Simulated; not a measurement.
## Sr$_{2}$ZnOsO$_{6}$, a known structure type with other elements, at an estimated volume

```
CELL_PARAMETERS angstrom
0.00000 4.04935 4.04935
4.04935 0.00000 4.04935
4.04935 4.04935 0.00000
ATOMIC_POSITIONS crystal
Os 0.00000 0.00000 0.00000
Zn 0.50000 0.50000 0.50000
Sr 0.25000 0.25000 0.25000
Sr 0.75000 0.75000 0.75000
O 0.76177 0.23823 0.23823
O 0.23823 0.76177 0.76177
O 0.23823 0.76177 0.23823
O 0.76177 0.23823 0.76177
O 0.23823 0.23823 0.76177
O 0.76177 0.76177 0.23823
```

Single point with LDA, with U_eff = 1.12 eV on Os d (all-electron-ortho-atomic projectors), collinear spin. Cutoff 420 eV, PAW datasets, 5×5×5 Γ-centred k mesh, fermi-dirac filling (width 0.1 eV).

Magnetic state (reached from a saved solution, and it need not be the lowest): Os1 up.

**Contacts.** Os–O at 1.93 Å: least valence density 1.05 e/Å³ and ELF 0.28 there. Zn–O at 2.12 Å: least valence density 0.41 e/Å³ and ELF 0.17 there. Sr–O at 2.86 Å: least valence density 0.12 e/Å³ and ELF 0.06 there. Both are smooth PAW fields, read partly inside the augmentation spheres.
**Electronic structure.** It is a metal, with about 3.6 states/eV a cell as the mean within 0.25 eV of the Fermi level, mostly O p (52 %) and Os d (43 %).
**Forces.** The largest is on O5 (and as large on other atoms): 0.09 eV/Å, components (0.09, 0.00, 0.00). It makes 180° with the line to a nearest neighbour, Os1 at 1.93 Å, pointing away from it.
**Moments.** Os1 +1.22 μB of spin moment in Bader basins; net size 1.95 μB a cell.
**Charges.** Bader charges in e: Sr +1.60, Zn +1.32, Os +2.32, O -1.14. In the mean Os gives up most and O takes most.

Origin: a known structure type with other elements, at an estimated volume, so it need not be a known compound. Caveats: atoms or cell far from equilibrium.

Cost: 58 s on 2 threads of Arm Neoverse V1 (shared host), peak memory 0.91 GiB (start from a saved density). The time holds forces, stress, Bader, DOS, bands, ELF.
